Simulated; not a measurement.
Theory: DFT PBE, scalar-relativistic, plane waves, PAW. All cells share a 420 eV cutoff and Γ-centred k meshes spaced about 0.3 Å⁻¹ or finer (0.25 for metals, 2π included). No spin polarisation.

Temperature and zero-point effects are left out.

Two relaxed structures of Zn₂O:

A.

Space group P-3m1 (No. 164). a = 3.021 Å, b = 3.021 Å, c = 4.627 Å, α = 90.00°, β = 90.00°, γ = 120.00°
| atom | site | symmetry | x | y | z |
| --- | --- | --- | --- | --- | --- |
| Zn | 2d | 3m. | 0.6667 | 0.3333 | 0.7178 |
| O | 1a | -3m. | 0.0000 | 0.0000 | 0.0000 |

B.

Space group R-3m:H (No. 166). a = 3.091 Å, b = 3.091 Å, c = 14.682 Å, α = 90.00°, β = 90.00°, γ = 120.00°
```json
{"atom": "Zn", "site": "6c", "symmetry": "3m", "x": "0.6667", "y": "0.3333", "z": "0.9138"}
{"atom": "O", "site": "3a", "symmetry": "-3m", "x": "0.0000", "y": "0.0000", "z": "0.0000"}
```

Question: Which form is favoured at zero pressure, and by what margin per atom?

Answer: A is lower, by 50 meV/atom. A has the anti-cadmium iodide type, space group P-3m1 (No. 164), 12.2 Å³/atom and no gap on its mesh; B has space group R-3m (No. 166), 13.5 Å³/atom and no gap. The denser one is the lower, and pressure would at first widen the difference. In A, Zn has 3 O at 2.18 Å, 3 Zn at 2.67 Å and 9 Zn at 3.02–3.14 Å; around O lie 6 Zn at 2.18 Å. In B, Zn is surrounded by 3 O at 2.19 Å and 1 Zn at 2.36 Å; O is surrounded by 6 Zn at 2.19 Å. Both come from trial cells of a structure search, whose lowest cell (P3m1, 13.9 Å³/atom) lies 75 meV/atom below the lower of the two.

Trial moments fell under 0.15 μB along the way in P-3m1 and R-3m; another start might hold them. Cells relaxed within their symmetry can be saddle points. Some types were kept out of the candidates beforehand, so the set may lack a known form.

Wall times, where recorded: PBE single point (4 runs, 3 atoms), 8.3 to 12 s each; PBE cell relaxation (3 runs, 3 to 6 atoms), 46 s to 5.6 min each. They ran on one thread of Intel Xeon at 2.5 GHz (Skylake/Cascade Lake). Launch command: `dft run input.yaml --threads 1 --pin off --max-ram 2560MiB --backend cpu --events-out ev --progress --plain --runs-dir out`. The times give a sense of scale, and aren't a controlled comparison. The hosts were shared with other jobs. The program was a development build.
